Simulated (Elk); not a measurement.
Rocksalt CsI (100), 3 layers, DFT, LDA (Perdew-Wang), all-electron APW+lo, core hole, Dirac cores, scalar-relativistic bands (Elk 11.2.3 with local patches), on 2 threads of Arm Neoverse V1 (shared host).

Command: `OMP_NUM_THREADS=2 elk`

```
tasks
  0

xctype
  3

rgkmax
  7.0

gmaxvr
  12.0

lmaxapw
  8

lmaxo
  6

lmaxi
  3

nrmtscf
  1.5

nempty
  6

epspot
  1e-06

epsengy
  1e-05

maxscl
  120

lradstp
  4

swidth
  0.00073

tshift
  .false.

sppath
  './'

avec
  9.96711144779 0.00000000000 0.00000000000
  0.00000000000 9.96711144779 0.00000000000
  0.00000000000 0.00000000000 38.66209575633

atoms
  3
  'Cs_h1.in'
  1
  0.250000000000 0.250000000000 0.319389372289   0.000 0.000 0.000
  'I.in'
  3
  0.750000000000 0.750000000000 0.318572163343   0.000 0.000 0.000
  0.250000000000 0.250000000000 0.499999975265   0.000 0.000 0.000
  0.750000000000 0.750000000000 0.681427805491   0.000 0.000 0.000
  'Cs.in'
  2
  0.750000000000 0.750000000000 0.500000039101   0.000 0.000 0.000
  0.250000000000 0.250000000000 0.680610644511   0.000 0.000 0.000

ngridk
  5 5 1
```

Cs_h1.in (head):

```
 'Cs_h1'    : spsymb
  -55.0000    : spzn
  0.269680E-06    2.7900    71.5422    700    : rminsp, rmt, rmaxsp, nrmt
  18                                        : nstsp
   1   0   1   2.00000  T    : nsp, lsp, ksp, occsp, spcore
   2   0   1   2.00000  T
   2   1   1   2.00000  T
   2   1   2   4.00000  T
   3   0   1   2.00000  T
   3   1   1   2.00000  T
   3   1   2   4.00000  T
   3   2   2   4.00000  T
   3   2   3   5.50000  T
   4   0   1   2.00000  T
   4   1   1   2.00000  T
   4   1   2   4.00000  T
   4   2   2   4.00000  F
   4   2   3   6.00000  F
   5   0   1   2.00000  F
   5   1   1   2.00000  F
   5   1   2   4.00000  F
   6   0   1   1.50000  F
```

Sphere radii: Cs_h1 2.79, I 2.60, Cs 2.79 bohr.

Task: How large is the problem that the program sets up?

Result: 6 irreducible k-points, 1236 basis functions at the first k-point.

Task: About how long does it take, and how much memory?

Result: 3.2 min of wall time for 21 SCF iterations, with a peak of 0.38 GiB. Times on shared machines scatter by tens of per cent.
